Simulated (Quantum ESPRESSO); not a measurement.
The system is TiCl2.

```
Ti Cl
1.0
     1.96148    1.13246    5.93029
    -1.96148    1.13246    5.93029
     0.00000   -2.26492    5.93029
Ti Cl
1 2
Direct
  0.00000 0.00000 0.00000
  0.25200 0.25200 0.25200
  0.74800 0.74800 0.74800
```

The cell was built by a generator and needn't be a form met in nature.

Base run:

| Item | Value |
| --- | --- |
| Program | Quantum ESPRESSO 7.5 |
| Functional | PBE |
| Potentials or basis | GBRV 1.5 PBE |
| Cutoff | 612 eV |
| Density cutoff | 4898 eV |
| k mesh | 6 × 6 × 6 |
| Occupations | gaussian, width 0.05 eV |
| Spin | no spin polarisation |
| Hubbard terms | Ti d U = 4 eV |

Its results: band gap on the k mesh none (metal or under the smearing width); pressure -5.8 GPa; largest force 0.769 eV/Å.

Q: The run is repeated on the same cell with these changes: spin from no spin polarisation to collinear spin, ferromagnetic start; magnetic state asked for from nm to fm. What comes out?

A: Band gap on the k mesh 3.34 eV, indirect (least direct gap 3.74 eV); pressure -2.4 GPa; net moment 2.00 μB per cell; site moments Ti +1.67; Cl -0.00 μB; largest force 0.592 eV/Å.

Caveats: U without spin polarisation on a metal has little footing (some runs).

A k mesh can miss the band edges.

Cost: of two timed runs behind this (PBE+U single point; inputs of 3 atoms), the shorter took 46 s of wall time and the longer 1.7 min, on 2 MPI ranks of Arm Neoverse V2. Launch command: `OMP_NUM_THREADS=1 mpirun -n 2 pw.x -nk 2 -in pw.in > pw.out`. The hosts were shared, so the times are rough.
